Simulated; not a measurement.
SO3, a known structure type with other elements, at an estimated volume

```
S O
1.0
     2.57975    4.46825    0.00000
    -2.57975    4.46825    0.00000
     0.00000    0.00000    4.76785
S O
2 6
Direct
  0.33330 0.33340 0.25000
  0.66660 0.66670 0.75000
  0.33330 0.66670 0.00000
  0.33330 0.00000 0.50000
  0.00000 0.33330 0.00000
  0.66670 0.33330 0.50000
  0.66670 0.00000 0.00000
  0.00000 0.66670 0.50000
```

Single point with PBE, no spin polarisation. Cutoff 420 eV, PAW datasets, 8×8×7 Γ-centred k mesh, fermi-dirac filling (width 0.1 eV).

Forces: The largest is on O6 (and as large on other atoms): 1.12 eV/Å, components (-1.12, 0.00, 0.00). It makes 66° with the line to a nearest neighbour, S2 at 2.09 Å.
Formation energy: 0.89 eV an atom against the elements' usual phases (free molecules for gases, crystals otherwise, with no correction for O₂ or N₂), so at this geometry it isn't bound against them. Relaxing would lower it.
Electronic structure: It is a metal, with about 13 states/eV a cell as the mean within 0.25 eV of the Fermi level, mostly O p (96 %).
Stress: The pressure is -27.2 GPa (compression positive), so with the atoms held at these fractions the cell would first shrink; the forces are large, so a full relaxation may end otherwise. The principal stresses -28.8, -26.4, -26.4 GPa differ, so its shape would change too.

Origin: a known structure type with other elements, at an estimated volume, so it need not be a known compound. Caveats: many states at the Fermi level without spin polarisation, so a magnetic state may lie lower; atoms or cell far from equilibrium.

Timing: the run behind this (8 atoms in its input) needed 1.8 min on one thread (processor not recorded). The program was a development build.
